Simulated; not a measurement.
# ScAs (rocksalt structure)

Method: PBE with spin–orbit coupling; two-component spinors; PAW, 420 eV, 10×10×10 k-mesh, Gaussian smearing of 0.05 eV. The datasets are the program's generated set soft_2.

```
Sc As
1.0
     0.00000    2.74174    2.74174
     2.74174    0.00000    2.74174
     2.74174    2.74174    0.00000
Sc As
1 1
Cartesian
  2.7417 2.7417 2.7417
  0.0000 0.0000 0.0000
```

The start was a prototype's sites filled with these elements; the Crystallography Open Database holds the compound in this structure.

Cell and atoms are those of this level's equilibrium.

The cell has space group Fm-3m (read at 0.01 Å). In it the stress is 0.00, 0.00, 0.00, 0.00, 0.00, 0.00 GPa and the largest force component 0.000 eV/Å. Each change below starts from this cell, without further relaxation. Stress is in GPa, positive in compression, in the order xx, yy, zz, yz, xz, xy; energies are counted from the cell above and are free energies with the smearing's entropy, which match forces and stress in a metal.

Question: What happens when atom 1 (Sc) is moved by 0.05 Å along y?

Answer: The energy changes by 6.9 meV per cell, and the force on it along the shift is -0.276 eV/Å (−F/u = 5.52 eV/Å²). Stress: 0.01, 0.27, 0.01, 0.00, 0.00, 0.00.
| atom | Fx (eV/Å) | Fy | Fz |
| --- | --- | --- | --- |
| Sc1 | 0.000 | -0.276 | 0.000 |
| As2 | 0.000 | 0.276 | 0.000 |
In a harmonic crystal the energy would rise by −½F·u = ½ × 5.52 × 0.05² eV = 6.9 meV, which matches.

Question: What stress follows from an engineering strain of 2 % in xy, atoms carried along?

Answer: 0.01, 0.01, -0.03, 0.00, 0.00, -0.74 GPa; the energy changes by 1.9 meV per cell.
The change of the stress over the strain gives a clamped-atom stiffness of about 37 GPa for this component.
In a harmonic crystal the energy would rise by V(½Cε² − σ₀ε), with σ₀ the stress of the unstrained cell, = 1.9 meV, which matches.

Run times: 3 timed runs behind this (inputs of 2 atoms) took 11 to 15 s of wall time each, on 4 threads of Intel Xeon Platinum 8259CL (Skylake/Cascade Lake). Launch command: `dft run input.yaml --threads 4 --pin off --max-ram 7168MiB --backend cpu --events-out ev --progress --plain --runs-dir out`. The hosts were shared, and the program was a development build.
